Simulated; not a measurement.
All numbers below come from DFT PBE, scalar-relativistic, plane waves, PAW. All cells share a 420 eV cutoff and Γ-centred k meshes spaced about 0.3 Å⁻¹ or finer (0.25 for metals, 2π included). No spin polarisation.

All energies are static (0 K, no zero-point motion).

Compare these two cells of Ga2SnSe, each relaxed at this level.

A.

Space group P3m1 (No. 156). a = 4.398 Å, b = 4.398 Å, c = 6.933 Å, α = 90.00°, β = 90.00°, γ = 120.00°
| atom | site | symmetry | x | y | z |
| --- | --- | --- | --- | --- | --- |
| Ga | 1a | 3m. | 0.0000 | 0.0000 | 0.0054 |
| Ga | 1b | 3m. | 0.3333 | 0.6667 | 0.4869 |
| Sn | 1a | 3m. | 0.0000 | 0.0000 | 0.3942 |
| Se | 1b | 3m. | 0.3333 | 0.6667 | 0.8634 |

B.

Space group P-6m2 (No. 187). a = 3.759 Å, b = 3.759 Å, c = 7.602 Å, α = 90.00°, β = 90.00°, γ = 120.00°
```
atom  site  symmetry       x       y       z
  Ga    2i       3m. 0.6667  0.3333  0.7256
  Sn    1a      -6m2  0.0000  0.0000  0.0000
  Se    1d      -6m2  0.3333  0.6667  0.5000
```

**Question.** Which would you expect to be lower, and how large is the difference?

**Answer.** A is lower, by 30 meV/atom. A has space group P3m1 (No. 156), 29.0 Å³/atom and no gap on its mesh; B has space group P-6m2 (No. 187), 23.3 Å³/atom and no gap. Counting Ga or Sn atoms around Se (for each partner element, those within 1.25 times its shortest distance or 1.15 times the sum of covalent radii, where it is the nearest in units of that sum or under 1.3), A has Se 4 and B has Se 6. The lower one is the more open, so pressure narrows the difference. In A, around Ga on its first site lie 1 Sn at 2.70 Å and 3 Se at 2.72 Å; Sn is surrounded by 4 Ga at 2.62–2.70 Å; Se has 4 Ga at 2.61–2.72 Å; 1 more site not described. In B, around Ga lie 3 Se at 2.77 Å and 3 Sn at 3.01 Å; around Sn lie 6 Ga at 3.01 Å; Se is surrounded by 6 Ga at 2.77 Å. Both come from trial cells of a structure search, whose lowest cell (I-42d, 28.2 Å³/atom) lies 78 meV/atom below the lower of the two.

Cells relaxed within their symmetry can be saddle points. Some candidate types were left out of the draw beforehand, so a known form may be missing.

Cost: 3 of the runs behind this (PBE cell relaxation; inputs of 4 to 8 atoms) took 2 to 4.9 min of wall time each, on one thread of Intel Xeon at 2.7 GHz. Launch command: `dft run input.yaml --threads 1 --pin off --max-ram 2560MiB --backend cpu --events-out ev --progress --plain --runs-dir out`. The hosts were shared, so the times are rough. The program was a development build.
